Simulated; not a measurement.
# Pt-Re-Pt stack of (100) layers: electron–phonon coupling and resistivity, part 2 of 3

Wanted: the electron–phonon coupling λ, α²F(ω) and the phonon-limited resistivity of Pt-Re-Pt stack of (100) layers, on meshes from cheap to dear.

DFT PBE, scalar-relativistic, plane waves, PAW; PAW set soft_1.

So far: Set-up; Rough relaxation; Relaxation.

## (4) Relaxing tightly for phonons

Phonons are second derivatives about the minimum, so the remaining forces must be small: the thresholds are tightened.

input.yaml reads:

```yaml
crystal:
  lattice:
    - [2.7652953313, 0.0, 0.0]
    - [0.0, 2.7652953313, 0.0]
    - [0.0, 0.0, 31.577680479]
  atoms:
    - { symbol: Pt, position: [0.0, 0.0, 0.177375841] }
    - { symbol: Re, position: [0.5, 0.5, 0.2357494245] }
    - { symbol: Pt, position: [0.0, 0.0, 0.294123008] }
  periodic: [true, true, false]
kpoints:
  mp_grid: { grid: [9, 9, 1] }
hamiltonian:
  xc: pbe
  pseudopotentials: { kind: paw, paw: { folder: soft_1 } }
scf:
  occupations: { method: methfessel_paxton, width: 0.2 }
output:
  forces: true
  stress: true
  eigenvalues: true
relax:
  adjacent_minimum: "off"
  f_tol: 0.001
  max_steps: 60
  cell: { stress_2d_tol: 0.002 }
```

Run with:

```bash
$ dft run input.yaml --threads 4 --pin off --max-ram 12288MiB --backend cpu --events-out ev --progress --plain --runs-dir out
```

Numbers of over 12 decimals in the logs are rounded to 6 here.

The log of the run:

```text
[the first part of the log is left out]
  E_vxc        = -830.311860  (∫ρ·V_xc dr)
  E_paw        = -27672.847914  (= ΣΔE_a)
  E_vpaw       = -788.047171  (= ΣTr[D̂ρ^β])
  E_aug_tail   = 0.002308  (compensation charges beyond the density's cutoff)
  E_ewald      = 86646.954722
  E_smearing   = -0.007700  (= −TS)
  E_closure    = -0.000000  (closes the sum)
  Σ components = -35917.546192   (vs F -35917.546192, Δ=0.00e0)
--- Forces (eV/Å), atoms counted from 1 ---
  atom   1  Pt    -0.00000000     0.00000000    -0.00001741
[...]
0.000147      -0.000000       0.000000
       -0.000000       0.000147       0.000000
        0.000000       0.000000       0.000000
  P = ½ c Tr σ = 0.0001 N/m
--- Band table (eV; the first three rows and the last of 15) ---
[...]
--- Relaxed structure (5 steps of the walk, 5 accepted, 1 SCFs on fresh bases) ---
[...]
cell:  # Å, volume = 241.1858 Å³
    - [2.763667, 0, 0.0]
    - [0, 2.763667, 0.0]
    - [0.0, 0.0, 31.577680479]
  atoms:
    - { symbol: Pt, position: [0, 0, 0.177350] }
    - { symbol: Re, position: [0.5, 0.5, 0.235749] }
    - { symbol: Pt, position: [0, 0, 0.294149] }
```

It took 12 s on 4 threads of Arm Neoverse V2, shared host; peak memory 0.61 GiB.

Little changed from the start: no atom moved by 0.005 Å and no cell edge by 0.1 %.

## (5) Lattice stability: q 2×2×1, k 6×6×1

Before any scattering is computed, the phonons show whether the structure is a minimum.

input.yaml reads:

```yaml
crystal:
  lattice:
    - [2.7636673179, 0.0, 0.0]
    - [0.0, 2.7636673179, 0.0]
    - [0.0, 0.0, 31.577680479]
  atoms:
    - { symbol: Pt, position: [0.0, 0.0, 0.1773496851] }
    - { symbol: Re, position: [0.5, 0.5, 0.2357494245] }
    - { symbol: Pt, position: [0.0, 0.0, 0.2941491639] }
  periodic: [true, true, false]
kpoints:
  mp_grid: { grid: [6, 6, 1] }
hamiltonian:
  xc: pbe
  pseudopotentials: { kind: paw, paw: { folder: soft_1 } }
scf:
  occupations: { method: methfessel_paxton, width: 0.2 }
output:
  eigenvalues: true
phonons:
  method: dfpt
  qmesh: [2, 2, 1]
  temperatures: { t_max: 1000, t_step: 50 }
  qpath:
    path: [[0.0, 0.0, 0.0], [0.0, 0.5, 0.0], [0.5, 0.5, 0.0], [0.0, 0.0, 0.0]]
    npoints: 10
```

The log of the run:

```text
Warning: crystal.symmetry: narrowed to the stabiliser of the run's FFT grids — unitary ops 16 → 8. A phonons.method: dfpt run fills in the rows of the dynamical matrix that it does not solve by its symmetry operations, which is exact only for operations that map its FFT grids onto themselves: filled in by any other, the frequencies could depend on the order in which like atoms are typed, or, by more than the grids' own error, on where the crystal sits among the grids' points. Excluded: 8 operations. The run can therefore solve more perturbations, solve them on more k-points, or both, and cost more. [rest of the remark cut]
[...]
Crystal: 3 atoms, lattice volume = 241.186 Å³
Basis set: ecut = 420 eV, 4805 PW (Γ), exchange–correlation on 40×40×432 points (8 copies of the dense FFT grid, shifted against one another)
Bands: 31, of which v1, the nominal top of the filled ones, is band 26 counted from 1 (25 counted from 0)
Symmetry: 16 space group operations
k-points: 10 of 36 (irreducible under 8 space group operations)
[...]
SCF iter   1: F=—  HF=-35919.472754 eV  |F-HF|=—  |Δ(HF+E_count)|=         —  Δρ=5.34e-2  dr2=1.76e1  ethr=3.10e-3  ⟨swp⟩=14.3  Hψ=2443  notcnv=0
[...]
SCF iter  13: F=-35917.522045 eV  HF=-35917.522045 eV  |F-HF|=5.97e-10  |Δ(HF+E_count)|=   2.88e-9  S|Δr|=    0.00e0  Δρ=4.78e-8  dr2=3.28e-12  ethr=1.00e-12  ⟨swp⟩=19.5  Hψ=2838  notcnv=0
SCF 1 converged in 13 iterations: F = -35917.522045 eV  dr2 = 3.28e-12
[...]
phonons: the bands overlap, so this run is a metal and interpolates without the dipole-dipole term. If the crystal is really an insulator or semiconductor, its LO-TO splitting is missing
NSCF: frozen V_eff on 10 k-points
WARN: eigensolver did not converge (k=2): 1 band(s) unlocked after 2 eigensolves, warm-restarted (20 sweeps on the last) at ethr=2.19e-12 eV (storage-precision floor; scheduled 1.00e-12 eV) (lowest unlocked band 30, counted from 0; max residual 9.28e-4 eV among the unlocked bands, 9.28e-4 eV over every band; other slots of this pass that fall short are told together in one closing line; warning suppressed until the next SCF loop or pass starts)
WARN: eigensolver did not converge in 5 slots of this pass, the one above among them; of largest residual over every band (k=9): 1 band(s) unlocked (lowest unlocked band 30, counted from 0; max residual 1.19e-2 eV among the unlocked bands, 1.19e-2 eV over every band); of lowest unlocked band (k=2): band 30
[...]
DFPT response loops at q = (0, 0, 0) (fractional): preconditioner auto → none (partly filled bands, converged f_vac=0.756); β = 0.50; Broyden in place of MSR1
[...]
SCF converged after 13 iterations
Stability not checked: this state was not tested for a lower state beside it, because cold or Methfessel-Paxton smearing, or corrected tetrahedra, fill the levels in a way that the test cannot read (fill_not_monotonic; see scf.lower_state_search)
Free energy (F): -35917.522045 eV
[...]
Internal energy: -35917.533284 eV  (E = F + TS)
E sigma→0 (E₀):  -35917.524855 eV
Entropy (-TS):   0.011239 eV (3.746 meV/atom)
Fermi energy:    -5.257016 eV
[...]
--- Band table (eV; the first three rows and the last of 10) ---
  k-point 0: bands = [... 22 lower, -7.3796, -6.6280, -6.5493, -6.2888, -5.0016, -3.7940, -3.7940, -3.4237, ... 1 higher]
  k-point 1: bands = [... 22 lower, -7.6797, -6.8848, -6.8306, -6.3515, -5.4817, -3.9930, -3.7529, -3.5793, ... 1 higher]
  k-point 2: bands = [... 22 lower, -7.7891, -7.5892, -7.1736, -5.5269, -5.1013, -4.2439, -3.5365, -2.2692, ... 1 higher]
  k-point 9: bands = [... 22 lower, -5.4813, -4.9192, -4.9144, -3.7252, -1.8299, -1.8299, -1.5621, 1.9489, ... 1 higher]
--- Phonons (Γ-DFPT): 6 representative perturbations + reference (Σ response iterations 30) ---
  ASR residual: 1.508e-4 → 0.000e0 eV/Å²; symmetrization residual: 6.060e-5 eV/Å²
  The last average, over the group as it would stand without the narrowing to the FFT grids, took up to 6.536e-6 eV/Å² of the zone centre's force constants
  ASR residual per site (eV/Å²): 9.80e-5 1.51e-4 1.11e-4
  Γ frequencies (cm⁻¹): 0.00 0.00 0.00 92.93 92.93 137.72 147.77 147.77 193.11
--- Phonons (arbitrary-q DFPT): 3 irreducible q on the 2×2×1 mesh ---
  q = [0.0000, 0.0000, 0.0000] (star 1, of the zone-centre solve; hermiticity 7.01e-6, symmetrization 1.29e-12, taken by the last average 3.78e-7): -0.00 -0.00 0.00 92.93 92.93 137.72 147.77 147.77 193.11
  q = [0.0000, -0.5000, 0.0000] (star 2, 9 solved perturbations on 16 of 36 k-point pairs; hermiticity 2.84e-6, symmetrization 1.83e-7, taken by the last average 3.33e-7): -70.90 73.62 85.53 105.90 112.89 133.73 147.90 161.06 169.29
  q = [-0.5000, -0.5000, 0.0000] (star 1, 6 solved perturbations in 78 linear systems a pass and spin channel, the states on 16 of 36 k-point pairs; hermiticity 3.64e-6, symmetrization 6.54e-9, taken by the last average 6.98e-7): 33.58 49.67 49.67 124.05 142.45 178.39 178.39 180.55 180.55
  sum rule: each row above includes the acoustic sum rule's correction from the zone centre's row sums; it moved no ω² by more than (0.47 cm⁻¹)²
  mesh force constants: q→R imaginary residual 1.43e-17; ASR residual 1.508e-4 → 0.000e0 eV/Å²; symmetrization residual 3.553e-15 eV/Å²
  interpolated dispersion: 31 rows × 9 modes
  density of states and harmonic sums: on the 22×22×1 q-mesh, interpolated from the force constants of a 2×2×1 supercell (no non-analytic term)
  largest difference from the sums on the solved wave vectors: F 1.97e-1 eV, S 2.61e-4 and C_V 6.37e-5 eV/K
  zero-point energy: 0.061912 eV/cell   skipped modes (ω ≤ 0): 40, of them read as no rigid motion or as one in doubt: 37 (5.083e-1 modes/cell left out, lowest -70.90 cm⁻¹)   left out of the sums: 5.72e-2 of the cell's modes: C_V's classical limit lies that fraction below 3 k_B per atom; for a crystal, a wire or a layer, F and S can be off by more, and a phonons.interpolated_qmesh denser along its periods is the remedy for the sampling
```

Wall time 84 s (4 threads); peak memory 0.92 GiB.

The column dr2 measures how far the density is from self-consistency, as an energy; F and HF (Harris–Foulkes) agree once it is small.

Numbers from this step:

| Property | Result |
| --- | --- |
| share of imaginary modes in the plain interpolation between solved wavevectors | 0.0595 |
| highest frequency, solved or plainly interpolated | 193.1 cm⁻¹ |

Solved on the 2×2×1 mesh alone; all other wavevectors are interpolated. The phonon branches at the labelled points (cm⁻¹):

```csv
point,branch 1,branch 2,branch 3,branch 4,branch 5,branch 6,branch 7,branch 8,branch 9
Γ,0,0,0,93,93,138,148,148,193
halfway,28,49,55,103,127,128,130,158,174
X,-71,74,86,106,113,134,148,161,169
halfway,-45,61,69,131,138,149,155,172,172
M,34,50,50,124,142,178,178,181,181
halfway,37,43,64,136,137,140,145,155,161
Γ,0,0,0,93,93,138,148,148,193
```

The phonon branches as a text plot (rows in cm⁻¹):

```
    188 |******                                            ******
    177 |      ***               ***************         **
    166 |         *************** ****          *********
    155 | *************        *****              **************
    144 |******     *********************************************
    133 |****  ***********************       *****  ***       ***
    122 |    ***  ***       ***       *******          *******
    111 |    **   ************                           **
    100 | ********                                         *****
     89 |**            *******                                  *
     78 |           ********  ***
     67 |         *****     ******                *****
     56 |       ****              *******       **     ****
     45 |    *****                    ************************
     34 |  ****                       **********    ***  *****
     23 |  **   **                  **          ****          **
     12 | *                                                   **
      1 |*                                                      *
    -10 |
    -21 |
    -32 |         **              **
    -43 |                        *
    -54 |           *          **
    -65 |            **********
         Γ               X               M                      Γ
```

Lowest modes at the softest wavevector of the mesh. The modes at q = (0.500, 0.000, 0.000) (shares of kinetic energy by element, %) (negative means imaginary):

```csv
mode,frequency (cm⁻¹),Pt %,Re %
1,-70.9,35,65
2,73.6,0,100
3,85.5,18,82
4,105.9,100,0
5,112.9,100,0
6,133.7,100,0
```

Displacements in mode 1 (-70.9 cm⁻¹), the largest set to 1, in the home cell:
```
Pt1  0.00  0.00  0.51
Re2  1.00  0.00  0.00
Pt3  0.00  0.00 -0.51
```

Displacements in mode 4 (105.9 cm⁻¹), the largest set to 1, in the home cell:
```
Pt1 0.00 1.00 0.00
Re2 0.00 0.00 0.00
Pt3 0.00 1.00 0.00
```

Among the solved wavevectors the lowest mode, translations apart, is -70.9 cm⁻¹, imaginary.

## (6) Lattice stability: q 3×3×1, k 9×9×1

An imaginary mode on so few k-points may come from the sampling, so the phonons are repeated with another q and k mesh.

Changes to input.yaml since step 5:

```diff
@@ -11,3 +11,3 @@
 kpoints:
-  mp_grid: { grid: [6, 6, 1] }
+  mp_grid: { grid: [9, 9, 1] }
 hamiltonian:
@@ -21,3 +21,3 @@
   method: dfpt
-  qmesh: [2, 2, 1]
+  qmesh: [3, 3, 1]
   temperatures: { t_max: 1000, t_step: 50 }
```

The log of the run:

```text
[...]
Crystal: 3 atoms, lattice volume = 241.186 Å³
Basis set: ecut = 420 eV, 4805 PW (Γ), exchange–correlation on 40×40×432 points (8 copies of the dense FFT grid, shifted against one another)
Bands: 31, of which v1, the nominal top of the filled ones, is band 26 counted from 1 (25 counted from 0)
Symmetry: 16 space group operations
k-points: 15 of 81 (irreducible under 8 space group operations)
[...]
SCF iter   1: F=—  HF=-35919.516558 eV  |F-HF|=—  |Δ(HF+E_count)|=         —  Δρ=5.18e-2  dr2=1.71e1  ethr=3.10e-3  ⟨swp⟩=13.3  Hψ=3605  notcnv=0
[...]
SCF iter  15: F=-35917.546192 eV  HF=-35917.546192 eV  |F-HF|=1.24e-10  |Δ(HF+E_count)|=  1.46e-11  S|Δr|=    0.00e0  Δρ=1.51e-8  dr2=4.23e-13  ethr=1.00e-12  ⟨swp⟩=9.5  Hψ=2808  notcnv=0
SCF 1 converged in 15 iterations: F = -35917.546192 eV  dr2 = 4.23e-13
[...]
SCF converged after 15 iterations
[...]
Free energy (F): -35917.546192 eV
[...]
Internal energy: -35917.538491 eV  (E = F + TS)
E sigma→0 (E₀):  -35917.544266 eV
Entropy (-TS):   -0.007700 eV (-2.567 meV/atom)
Fermi energy:    -4.954156 eV
[...]
--- Band table (eV; the first three rows and the last of 15) ---
  k-point 0: bands = [... 22 lower, -7.1324, -6.4370, -6.2646, -6.0053, -4.8172, -3.5572, -3.5572, -3.2662, ... 1 higher]
  k-point 1: bands = [... 22 lower, -7.2663, -6.4238, -6.2968, -6.2542, -4.8451, -4.3164, -3.4284, -3.2292, ... 1 higher]
  k-point 2: bands = [... 22 lower, -7.4390, -6.8307, -6.7855, -5.9042, -5.4756, -3.6698, -3.2782, -3.2495, ... 1 higher]
  k-point 14: bands = [... 22 lower, -5.3274, -5.1315, -4.3931, -3.6148, -2.3970, -2.2741, -0.2938, 1.2224, ... 1 higher]
[...]
ASR residual: 8.100e-5 → 0.000e0 eV/Å²; symmetrization residual: 3.314e-5 eV/Å²
[...]
ASR residual per site (eV/Å²): 4.50e-5 5.76e-5 8.10e-5
  Γ frequencies (cm⁻¹): 0.00 0.00 0.00 92.32 92.32 130.04 145.26 145.26 195.08
--- Phonons (arbitrary-q DFPT): 3 irreducible q on the 3×3×1 mesh ---
[...]
interpolated dispersion: 31 rows × 9 modes
[...]
zero-point energy: 0.069057 eV/cell   skipped modes (ω ≤ 0): 3   left out of the sums: 5.79e-4 of the cell's modes: C_V's classical limit lies that fraction below 3 k_B per atom; for a crystal, a wire or a layer, F and S can be off by more, and a phonons.interpolated_qmesh denser along its periods is the remedy for the sampling
```

Elapsed: 3.9 min, on 4 threads; peak memory 1.6 GiB; 15 min of CPU time.

Numbers from this step:

```
zero point energy                                                              : 0.06906 eV/cell
share of imaginary modes in the plain interpolation between solved wavevectors : 0
highest frequency, solved or plainly interpolated                              : 195.1 cm⁻¹
```

Solved on the 3×3×1 mesh alone; all other wavevectors are interpolated. The phonon branches at the labelled points (cm⁻¹):

```csv
point,branch 1,branch 2,branch 3,branch 4,branch 5,branch 6,branch 7,branch 8,branch 9
Γ,0,0,0,92,92,130,145,145,195
halfway,62,70,75,95,118,128,134,169,185
X,57,91,97,103,108,122,156,188,190
halfway,86,102,107,118,132,132,171,173,176
M,101,101,107,114,132,159,159,187,187
halfway,88,92,95,120,128,132,150,166,166
Γ,0,0,0,92,92,130,145,145,195
```

The phonon branches as a text plot (rows in cm⁻¹):

```
    191 |******      *******                               ******
    183 |      ********     ***     **************       **
    175 |         **           *****         ***  **   **
    167 |       **            *** ****          **  ***
    159 |    ***       *******        **************   ****
    150 | ***        **             **       *****  ***    *****
    142 |******     *             **                   **********
    134 |      *****             **********************
    126 |****  **********      **                   *****     ***
    118 |    ** **** **  *************************************
    110 |    ***       ********  *****************       **
    102 |  **          *****************************       ***
     93 |*********************    ****       *****  ***       ***
     85 |           ***          *                *******
     77 |      *****           **                      ****
     69 |       *****         *                          **
     61 |    *****   *********                           *****
     53 |      *
     45 |  ****                                            ***
     37 |    **
     28 |  **                                                 **
     20 | *                                                   **
     12 | *
      4 |*                                                      *
         Γ               X               M                      Γ
```

Lowest modes at the softest wavevector of the mesh. Modes at q = (0.000, 0.333, 0.000), with each element's share of the kinetic energy:

```csv
mode,frequency (cm⁻¹),Pt %,Re %
1,67.9,61,39
2,78.8,63,37
3,82.9,55,45
4,95.8,100,0
5,122.1,97,3
6,125.8,37,63
```

Displacements in mode 1 (67.9 cm⁻¹), the largest set to 1, in the home cell (x, y, z of the real part, then of the imaginary part):
```
Pt1  0.00  0.02  0.85  0.00 -0.08  0.18
Re2  0.00  0.95  0.00  0.00 -0.31  0.00
Pt3  0.00  0.02 -0.85  0.00 -0.08 -0.18
```

Displacements in mode 2 (78.8 cm⁻¹), the largest set to 1, in the home cell (x, y, z of the real part, then of the imaginary part):
```
Pt1  0.86  0.00  0.00 -0.29  0.00  0.00
Re2  0.75  0.00  0.00  0.66  0.00  0.00
Pt3  0.86  0.00  0.00 -0.29  0.00  0.00
```

Among the solved wavevectors the lowest mode, translations apart, is 67.9 cm⁻¹, so these are real on this k mesh. This mesh lacks the wavevector at which the coarser one was unstable.

(Continued in part 3 of 3.)

[Logs are printed without paths, hosts, clocks, repeated set-up lines and the standing remarks that a program may print on its own settings, such as how far it seeks lower states.]

[Hosts, paths, dates, database ids (printed as entryN), source tags and the programs' standing remarks are cut or masked in the printed files.]
